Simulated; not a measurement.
# Mn2VO3 under compression: one row to predict

The cell was found from a structure generator's guess, not taken from experiment.

Method: DFT PBE, scalar-relativistic, plane waves, PAW. Settings of the last relaxation (6-atom cell): 420 eV, 8×8×8 k points, Gaussian smearing of 0.10 eV, collinear spin.

```cif
data_structure
_symmetry_space_group_name_H-M 'P 1'
_symmetry_Int_Tables_number 1
_cell_length_a 3.8875
_cell_length_b 3.8875
_cell_length_c 3.9783
_cell_angle_alpha 90.000
_cell_angle_beta 90.000
_cell_angle_gamma 90.000
_cell_volume 60.12
loop_
_atom_site_label
_atom_site_type_symbol
_atom_site_fract_x
_atom_site_fract_y
_atom_site_fract_z
_atom_site_occupancy
Mn1 Mn 0.00000 0.50000 0.00000 1
Mn2 Mn 0.50000 0.00000 0.00000 1
V1 V 0.00000 0.00000 0.50000 1
O1 O 0.50000 0.50000 0.00000 1
O2 O 0.00000 0.50000 0.50000 1
O3 O 0.50000 0.00000 0.50000 1
```

The cell was set to several volumes, with shape and atoms relaxed at each where symmetry leaves them free. Pressure is positive in compression, and energies count from the lowest row. No row has a gap on its mesh.

```
row  V (Å³/atom)  P (GPa)  ΔE (meV/atom)  largest moment (μB)
  1        8.818    31.84          105.6                 2.02
  2        9.119    21.68           55.5                 2.16
  3        9.419        ?              ?                    ?
  4        9.720     5.91            5.5                 2.38
  5       10.020    -0.01            0.0                 2.48
  6       10.321    -5.14            4.8                 2.58
  7       10.622    -9.47           18.7                 2.66
  8       11.022   -13.86           48.4                 2.79
```

Question: Find B = −V·ΔP/ΔV from rows 4 and 6 and from rows 1 and 2, and from the two its slope B′ and its value B0 at zero pressure.

Answer: Rows 4 and 6 give −(9.720 + 10.321)/2 × (-5.14 − (5.91))/(10.321 − 9.720) = 184.2 GPa at a mean pressure of 0.39 GPa. Rows 1 and 2 give −(8.818 + 9.119)/2 × (21.68 − (31.84))/(9.119 − 8.818) = 302.7 GPa at a mean pressure of 26.76 GPa. So B′ = (302.7 − 184.2)/(26.76 − (0.39)) = 4.49 and B0 = 184.2 − 4.49 × (0.39) = 182.4 GPa. A third-order Birch–Murnaghan fit to all the energies gives B0 = 184.8 GPa and B′ = 4.7.

Question: Estimate the pressure and energy of row 3.

Answer: From row 5, V0 = 10.020 × (1 + (-0.01)/182.4) = 10.019 Å³/atom. Murnaghan's form P = (B0/B′)·[(V0/V)^B′ − 1] gives (182.4/4.49) × [(10.019/9.419)^4.49 − 1] = 12.98 GPa; the computed pressure is 13.04 GPa, so the estimate is off by -0.06 GPa. The work of compression from row 4, with the mean of the two pressures, gives ΔE = 5.5 + (12.98 + 5.91)/2 × (9.720 − 9.419)/160.2 × 1000 = 23.2 meV/atom (1 eV/Å³ = 160.2 GPa); the computed value is 23.1 meV/atom. Its largest moment is 2.27 μB.

In such compounds of Mn and V a zero gap at this level may well be an artefact, since no Hubbard U is applied. Another magnetic order may lie lower. All volumes keep the k mesh of the relaxed cell. The moments change along the series, which bends the curve. A structure relaxed within its symmetry needn't be a true minimum.

Wall time of the runs with 6 atoms in the input, where recorded: PBE fixed-volume relaxation (7 runs), 1.7 to 2.1 min each; PBE cell relaxation (2 runs), 2.6 to 3.4 min each. They ran on one thread of Intel Xeon at 2.7 GHz. Launch command: `dft run input.yaml --threads 1 --pin off --max-ram 2560MiB --backend cpu --events-out ev --progress --plain --runs-dir out`. Each time covers all that its run computed. The hosts were shared, so the times are rough. The program was a development build.
